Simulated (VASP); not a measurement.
# Mo (I4/mmm) in VASP: further runs

Runs on Mo. Level: r2SCAN. Tasks: relaxation of cell and atoms, single point.

All numbers are computed with VASP 6.6.1; they aren't measurements. Logs are shortened: lines on timing, memory, paths and dates and some standing lists are left out, and cuts for length are marked.

## 1. The crystal as given

Symmetry: I4/mmm, No. 139, tetragonal system. Conventional cell: a = 2.791 Å, b = 2.791 Å, c = 4.246 Å, α = 90.00°, β = 90.00°, γ = 90.00°. Mo (site symmetry 4/mmm) has 12 Mo at 2.79 to 2.90 Å as nearest neighbours.

The cell was built by a generator and needn't be a form met in nature.

## 2. Relaxation of cell and atoms, r2SCAN

The input, POSCAR:

```
Mo
1.0
   -1.3954239134      1.3954239134      2.1229339179
    1.3954239134     -1.3954239134      2.1229339179
    1.3954239134      1.3954239134     -2.1229339179
Mo
1
Direct
    0.0000000000      0.0000000000      0.0000000000
```

The input, INCAR.step1:

```
SYSTEM = Mo
PREC = Accurate
ENCUT = 600
ISMEAR = 0
SIGMA = 0.1
LREAL = .FALSE.
LASPH = .TRUE.
NELM = 100
GGA = PE
ALGO = Normal
EDIFF = 1E-4
LWAVE = .TRUE.
LCHARG = .FALSE.
```

The input, INCAR.step2:

```
SYSTEM = Mo
PREC = Accurate
ENCUT = 600
EDIFF = 1E-6
ISMEAR = 0
SIGMA = 0.1
LREAL = .FALSE.
LASPH = .TRUE.
NELM = 100
ALGO = Normal
ISIF = 3
LWAVE = .FALSE.
LCHARG = .FALSE.
METAGGA = R2SCAN
LMIXTAU = .TRUE.
IBRION = 2
NSW = 90
EDIFFG = -0.04
ISTART = 1
```

The input, KPOINTS:

```
Automatic mesh
0
G
  8 8 8
  0 0 0
```

Potentials or basis: VASP PAW PBE potentials, release 64 (Mo_sv).

Run with:

```
$ cat potpaw_PBE.64/Mo_sv/POTCAR > POTCAR
$ cp INCAR.step1 INCAR
$ mpirun -np 1 vasp_std > vasp.out
$ cp INCAR.step2 INCAR
$ mpirun -np 1 vasp_std > vasp.out
```

OUTCAR:

```text
SYSTEM = Mo
   PREC = Accurate
   ENCUT = 600
   EDIFF = 1E-6
   ISMEAR = 0
   LREAL = .FALSE.
   LASPH = .TRUE.
   NELM = 100
   ISIF = 3
   METAGGA = R2SCAN
   IBRION = 2
   NSW = 90
   EDIFFG = -0.04
   ISTART = 1

 ion  position               nearest neighbor table
   1  0.000  0.000  0.000-

  LATTYP: Found a body centered tetragonal cell.
 ALAT       =     2.7908478268
 C/A-ratio  =     1.5213541186

  Lattice vectors:

 A1 = (  -1.3954239134,   1.3954239134,   2.1229339179)
 A2 = (   1.3954239134,  -1.3954239134,   2.1229339179)
 A3 = (   1.3954239134,   1.3954239134,  -2.1229339179)

Analysis of symmetry for initial positions (statically):
=====================================================================
 Subroutine PRICEL returns:
 Original cell was already a primitive cell.

 Routine SETGRP: Setting up the symmetry group for a
 body centered tetragonal supercell.

 Subroutine GETGRP returns: Found 16 space group operations
 (whereof 16 operations were pure point group operations)
 out of a pool of 16 trial point group operations.

The static configuration has the point symmetry D_4h.

Analysis of symmetry for dynamics (positions and initial velocities):
=====================================================================
 Subroutine PRICEL returns:
 Original cell was already a primitive cell.

 Routine SETGRP: Setting up the symmetry group for a
 body centered tetragonal supercell.

 Subroutine GETGRP returns: Found 16 space group operations
 (whereof 16 operations were pure point group operations)
 out of a pool of 16 trial point group operations.

The dynamic configuration has the point symmetry D_4h.

 Subroutine INISYM returns: Found 16 space group operations
 (whereof 16 operations are pure point group operations),
 and found     1 'primitive' translations

----------------------------------------------------------------------------------------

                                     Primitive cell

  volume of cell :      16.5352

  direct lattice vectors                    reciprocal lattice vectors
    -1.395423913  1.395423913  2.122933918     0.000000000  0.358314054  0.235523111
     1.395423913 -1.395423913  2.122933918     0.358314054  0.000000000  0.235523111
[... 109 lines left out ...]
   LHFCALC =     F    Hartree Fock is set to
   AEXX    =    0.0000 exact exchange contribution
   IVDW    =     0    specifies the selected vdW correction
   LEPSILON=     F    determine dielectric tensor
   LRPA    =     F    only Hartree local field effects (RPA)
 conjugate gradient relaxation of ions
 non-spin polarized calculation
 Gauss-broadening in eV      SIGMA  =   0.10
  energy-cutoff  :      600.00
  volume of cell :       16.54
 maximum number of plane-waves:       560
   NGX = 11   NGY = 11   NGZ = 11

--------------------------------------- Ionic step        1  -------------------------------------------

 number of electron      14.0000002 magnetization

 Free energy of the ion-electron system (eV)
  ---------------------------------------------------
  ext. energy  EPLUGINS =         0.00000000
  ---------------------------------------------------
  free energy    TOTEN  =       -25.60998378 eV

  energy without entropy =      -25.60323775  energy(sigma->0) =      -25.60661076

------------------------ aborting loop because EDIFF is reached ----------------------------------------

  FORCE on cell =-STRESS in cart. coord.  units (eV):
  Direction    XX          YY          ZZ          XY          YZ          ZX
  --------------------------------------------------------------------------------------
  -------------------------------------------------------------------------------------
  Total       -1.2778833     -1.2778833      0.0059154      0.0000000      0.0000000      0.0000000
  in kB     -123.8206228   -123.8206228      0.5731751      0.0000000      0.0000000      0.0000000
  external PRESSURE =     -82.3560235 kB  Pullay stress =       0.0000000 kB
[... 86 lines left out ...]
  FREE ENERGIE OF THE ION-ELECTRON SYSTEM (eV)
  ---------------------------------------------------
  free  energy   TOTEN  =       -25.6403154688 eV

  energy  without entropy=      -25.6335510613  energy(sigma->0) =      -25.63693327

[... ionic steps 4 to 9 ...]

--------------------------------------- Ionic step       10  -------------------------------------------

 number of electron      13.9999999 magnetization

------------------------ aborting loop because EDIFF is reached ----------------------------------------
[... 65 lines left out ...]
--------------------------------------- Ionic step       12  -------------------------------------------

 number of electron      13.9999999 magnetization

 Free energy of the ion-electron system (eV)
  ---------------------------------------------------
  ext. energy  EPLUGINS =         0.00000000
  ---------------------------------------------------
  free energy    TOTEN  =       -25.68767607 eV

  energy without entropy =      -25.68402492  energy(sigma->0) =      -25.68585049

 E-fermi :  12.1512     XC(G=0): -14.4253

 val. band max:       12.0740764576   @ k =  -0.3750   0.1250  -0.0000
 cond. band min:      12.1934040544   @ k =  -0.2500   0.2500   0.0000
 fundamental gap:      0.1193275968
 Fermi energy:        12.1511578515

 k-point     1 :       0.0000    0.0000    0.0000
  band No.  band energies     occupation
      1     -51.1378      2.00000
      2     -23.8488      2.00000
      3     -23.5445      2.00000
      4     -23.5445      2.00000
      5       4.5513      2.00000
      6       9.0365      2.00000
      7      11.3782      2.00000
      8      12.2099      0.40626
      9      12.2099      0.40625
     10      15.5379      0.00000
     11      25.9719      0.00000
[... 309 lines left out ...]
 k-point    24 :       0.3750    0.1250    0.1250
  band No.  band energies     occupation
      1     -50.7774      2.00000
      2     -24.9954      2.00000
      3     -24.1995      2.00000
      4     -24.0648      2.00000
      5       8.0475      2.00000
      6       8.9136      2.00000
      7      11.2334      2.00000
      8      11.9882      1.97881
      9      15.5208      0.00000
     10      19.2991      0.00000
     11      23.1499      0.00000

 [... further k-points ...]
[... 5 lines left out ...]
  --------------------------------------------------------------------------------------
  -------------------------------------------------------------------------------------
  Total       -0.0005977     -0.0005977      0.0010948      0.0000000      0.0000000      0.0000000
  in kB       -0.0594763     -0.0594763      0.1089356      0.0000000      0.0000000      0.0000000
  external PRESSURE =      -0.0033390 kB  Pullay stress =       0.0000000 kB
[... 16 lines left out ...]
  FREE ENERGIE OF THE ION-ELECTRON SYSTEM (eV)
  ---------------------------------------------------
  free  energy   TOTEN  =       -25.6876760666 eV

  energy  without entropy=      -25.6840249229  energy(sigma->0) =      -25.68585049

 reached required accuracy - stopping structural energy minimisation
```

OSZICAR.step1:

```text
N       E                     dE             d eps       ncg     rms          rms(c)
DAV:   1     0.101645473798E+03    0.10165E+03   -0.89658E+03  1306   0.145E+03
DAV:   2    -0.969368570385E+01   -0.11134E+03   -0.10839E+03  1424   0.365E+02
DAV:   3    -0.111763485523E+02   -0.14827E+01   -0.14544E+01  1529   0.419E+01
DAV:   4    -0.111856364461E+02   -0.92879E-02   -0.91682E-02  1397   0.270E+00
DAV:   5    -0.111856760009E+02   -0.39555E-04   -0.39554E-04  1505   0.209E-01    0.125E+01
DAV:   6    -0.106029228796E+02    0.58275E+00   -0.10704E+00  1364   0.123E+01    0.316E+00
DAV:   7    -0.105320850912E+02    0.70838E-01   -0.20038E-01  1463   0.484E+00    0.874E-01
DAV:   8    -0.105287143469E+02    0.33707E-02   -0.48618E-03  1364   0.102E+00    0.179E-01
DAV:   9    -0.105285939631E+02    0.12038E-03   -0.37952E-04  1439   0.240E-01    0.515E-02
DAV:  10    -0.105286057957E+02   -0.11833E-04   -0.15412E-05   712   0.514E-02
   1 F= -.10528606E+02 E0= -.10524812E+02  d E =-.758667E-02
```

Wall time 3.7 min (1 thread of Intel Xeon Platinum 8559C (Emerald Rapids), shared host); peak memory 0.16 GiB.

Results:

* Free energy: -25.6877 eV
* Relaxed volume: 16.10 Å³/atom
* Relaxed cell: a = 2.971 Å, b = 2.971 Å, c = 2.971 Å, α = 127.25°, β = 127.25°, γ = 77.85°
* Space group after relaxing (to 0.05 Å): I4/mmm (No. 139)
* Energy gained by relaxing: 77.7 meV/atom
* Ionic steps: 12
* Pressure after relaxing: 0.0 GPa
* Band gap on the k mesh: none (metal or under the smearing width)

The path:
| step | energy change (eV) | largest force (eV/Å) | pressure (GPa) | volume (Å³) |
| --- | --- | --- | --- | --- |
| 1 | 0.0000 | 0.0000 | -8.24 | 16.54 |
| 2 | 0.0639 | 0.0000 | 27.54 | 14.56 |
| 3 | -0.0303 | 0.0000 | 2.59 | 15.80 |
| 4 | -0.0545 | 0.0000 | 0.56 | 15.98 |
| 5 | -0.0605 | 0.0000 | 0.08 | 16.06 |
| 6 | -0.0751 | 0.0000 | -1.66 | 16.20 |
| 7 | -0.0398 | 0.0000 | -3.27 | 16.42 |
| 8 | -0.0767 | 0.0000 | -2.13 | 16.24 |
| 9 | -0.0636 | 0.0000 | 6.22 | 15.76 |
| 10 | -0.0775 | 0.0000 | -0.70 | 16.15 |
| 11 | -0.0774 | 0.0000 | 0.82 | 16.05 |
| 12 | -0.0777 | 0.0000 | 0.00 | 16.10 |

Final structure:
```cif
data_structure
_symmetry_space_group_name_H-M 'P 1'
_symmetry_Int_Tables_number 1
_cell_length_a 2.9706
_cell_length_b 2.9706
_cell_length_c 2.9706
_cell_angle_alpha 127.245
_cell_angle_beta 127.245
_cell_angle_gamma 77.851
_cell_volume 16.10
loop_
_atom_site_label
_atom_site_type_symbol
_atom_site_fract_x
_atom_site_fract_y
_atom_site_fract_z
_atom_site_occupancy
Mo1 Mo 0.00000 0.00000 0.00000 1
```

Levels at points of the mesh, in eV from the Fermi level:
| k point | band 5 | band 6 | band 7 | band 8 | band 9 | band 10 |
| --- | --- | --- | --- | --- | --- | --- |
| (0.00, 0.00, 0.00) | -7.60 | -3.11 | -0.77 | 0.06 | 0.06 | 3.39 |
| (0.50, 0.00, 0.00) | -5.38 | -2.66 | 0.10 | 1.11 | 3.18 | 3.92 |
| (0.50, 0.50, 0.00) | -5.75 | -4.77 | 2.45 | 2.97 | 5.17 | 5.70 |
| (0.50, 0.50, 0.50) | -5.55 | -4.98 | 0.93 | 3.99 | 3.99 | 4.18 |

Caveat: the k mesh is coarse (spacing up to 0.40 Å⁻¹), so the values aren't converged; the PAW data sets were made with another functional, which shifts forces and pressure a little.

## 3. Single point, r2SCAN

This run uses another cell than the first one: it holds 8 atoms, not 1.

The input, POSCAR:

```
Mo
1.0
    5.0508023447      0.0000000000      0.0000000000
    0.0000000000      5.0508023447      0.0000000000
    0.0000000000      0.0000000000      5.0508023447
Mo
8
Direct
    0.5000000000      0.5000000000      0.5000000000
    0.0000000000      0.0000000000      0.0000000000
    0.2500000000      0.0000000000      0.5000000000
    0.5000000000      0.2500000000      0.0000000000
    0.5000000000      0.7500000000      0.0000000000
    0.7500000000      0.0000000000      0.5000000000
    0.0000000000      0.5000000000      0.7500000000
    0.0000000000      0.5000000000      0.2500000000
```

The input, INCAR.step1:

```
SYSTEM = Mo
  ALGO = Normal
  EDIFF = 1E-4
  ENCUT = 520
  GGA = PE
  ISMEAR = 0
  LASPH = .True.
  LCHARG = .False.
  LREAL = .False.
  LWAVE = .True.
  NBANDS = 66
  NELM = 100
  PREC = Accurate
  SIGMA = 0.1
```

The input, INCAR.step2:

```
SYSTEM = Mo
  ALGO = Normal
  EDIFF = 1E-7
  ENCUT = 520
  ISIF = 2
  ISMEAR = 0
  ISTART = 1
  LASPH = .True.
  LCHARG = .False.
  LMIXTAU = .True.
  LREAL = .False.
  LWAVE = .False.
  METAGGA = R2SCAN
  NBANDS = 66
  NELM = 100
  PREC = Accurate
  SIGMA = 0.1
```

The input, KPOINTS:

```
k-points
0
Gamma
  4 4 4
  0 0 0
```

Potentials or basis: VASP PAW PBE potentials, release 64 (Mo_sv).

Run with:

```
$ cat potpaw_PBE.64/Mo_sv/POTCAR > POTCAR
$ cp INCAR.step1 INCAR
$ mpirun -np 1 vasp_std > vasp.out
$ cp INCAR.step2 INCAR
$ mpirun -np 1 vasp_std > vasp.out
```

It took 4.1 min on 1 thread of Intel Xeon Platinum 8375C at 2.90GHz (Ice Lake), shared host; peak memory 0.27 GiB.

Results (log left out):

- Free energy: -207.7363 eV
- Pressure: -2.7 GPa
- Band gap on the k mesh: none (metal or under the smearing width)

Levels at points of the mesh, in eV from the Fermi level:
```
           k point  band 52  band 53  band 54  band 55  band 56  band 57  band 58  band 59  band 60  band 61
(0.00, 0.00, 0.00)    -1.14    -1.14    -1.14    -0.52    -0.52    -0.52     1.21     1.21     1.21     1.28
(0.50, 0.00, 0.00)    -1.07    -0.92    -0.92    -0.68    -0.68     0.37     0.37     0.51     0.51     0.91
(0.50, 0.50, 0.00)    -1.42    -1.26    -0.93    -0.93     0.04     0.07     0.07     0.30     1.03     1.16
(0.50, 0.50, 0.50)    -1.04    -1.04    -1.04    -1.04    -1.04     0.98     0.98     0.98     0.98     0.98
```

Caveat: the PAW data sets were made with another functional, which shifts forces and pressure a little.

## 4. Single point, r2SCAN

This run uses another cell than the first one: it holds 3 atoms, not 1.

The input, POSCAR:

```
Mo
1.0
    3.6715931285      0.0000000000      0.0000000000
   -1.8357965643      3.1796929216      0.0000000000
    0.0000000000      0.0000000000      4.1655453103
Mo
3
Direct
    0.2254000000      0.0000000000      0.3333333333
    0.0000000000      0.2254000000      0.6666666667
    0.7746000000      0.7746000000      0.0000000000
```

The input, INCAR.step1:

```
SYSTEM = Mo
ALGO = Normal
EDIFF = 1E-4
ENCUT = 520
GGA = PE
ISMEAR = 0
LASPH = .True.
LCHARG = .False.
LREAL = .False.
LWAVE = .True.
NBANDS = 28
NELM = 100
PREC = Accurate
SIGMA = 0.1
```

The input, INCAR.step2:

```
SYSTEM = Mo
ALGO = Normal
EDIFF = 1E-6
ENCUT = 520
ISIF = 2
ISMEAR = 0
ISTART = 1
LASPH = .True.
LCHARG = .False.
LMIXTAU = .True.
LREAL = .False.
LWAVE = .False.
METAGGA = R2SCAN
NBANDS = 28
NELM = 100
PREC = Accurate
SIGMA = 0.1
```

The input, KPOINTS:

```
k-points
0
Gamma
  6 6 4
  0 0 0
```

Run with:

```
$ cat potpaw_PBE.64/Mo_sv/POTCAR > POTCAR
$ cp INCAR.step1 INCAR
$ mpirun -np 1 vasp_std > vasp.out
$ cp INCAR.step2 INCAR
$ mpirun -np 1 vasp_std > vasp.out
```

Run time: 82 s. Hardware: 1 thread of Intel Xeon Platinum 8259CL at 2.50GHz (Skylake/Cascade Lake), shared host; peak memory 0.17 GiB.

It converged, with:

| Item | Value |
| --- | --- |
| Free energy | -68.8399 eV |
| Pressure | 70.2 GPa |
| Largest force | 11.784 eV/Å |
| Band gap on the k mesh | none (metal or under the smearing width) |

Forces on the atoms (eV/Å):
```
Mo   11.784   0.000   0.000
Mo   -5.892  10.205   0.000
Mo   -5.892 -10.205   0.000
```

Stress tensor (GPa, compression positive):
```
55.59  0.00  0.00
 0.00 55.59  0.00
 0.00  0.00 99.51
```

Levels at points of the mesh, in eV from the Fermi level:
| k point | band 19 | band 20 | band 21 | band 22 | band 23 | band 24 |
| --- | --- | --- | --- | --- | --- | --- |
| (0.00, 0.00, 0.00) | -2.20 | -0.93 | -0.93 | 1.24 | 1.49 | 1.49 |
| (0.50, 0.00, 0.00) | -1.93 | -1.90 | -0.44 | 0.39 | 1.10 | 1.40 |
| (0.00, 0.00, 0.50) | -2.05 | -2.05 | -1.88 | -0.37 | 1.18 | 1.18 |
| (0.50, 0.00, 0.50) | -1.92 | -0.60 | -0.35 | 0.08 | 1.08 | 1.67 |

Caveat: the k mesh is coarse (spacing up to 0.38 Å⁻¹), so the values aren't converged; the pressure on the cell as given is tens of GPa; the PAW data sets were made with another functional, which shifts forces and pressure a little.

## 5. Summary

| task | cell | k mesh | cutoff (eV) | mesh quality | gap on the mesh (eV) | pressure (GPa) |
| --- | --- | --- | --- | --- | --- | --- |
| relaxation of cell and atoms | relaxed | 8 × 8 × 8 | 600 | coarse | none | 0.0 |
| single point | Pm-3n, 16.11 Å³/atom | 4 × 4 × 4 | 520 | not flagged | none | -2.7 |
| single point | P3_121, 16.21 Å³/atom | 6 × 6 × 4 | 520 | coarse | none | 70.2 |

Alike in all rows: level r2SCAN; potentials or basis VASP PAW PBE potentials, release 64 (Mo_sv); no spin polarisation; smearing gaussian 0.1 eV.

Caveats: some runs use coarse meshes; the PAW data sets were made with another functional, which shifts forces and pressure a little; the pressure on the cell as given is tens of GPa (some runs).

Total energies depend on the potentials used, so only differences within one code and one set of settings carry meaning.
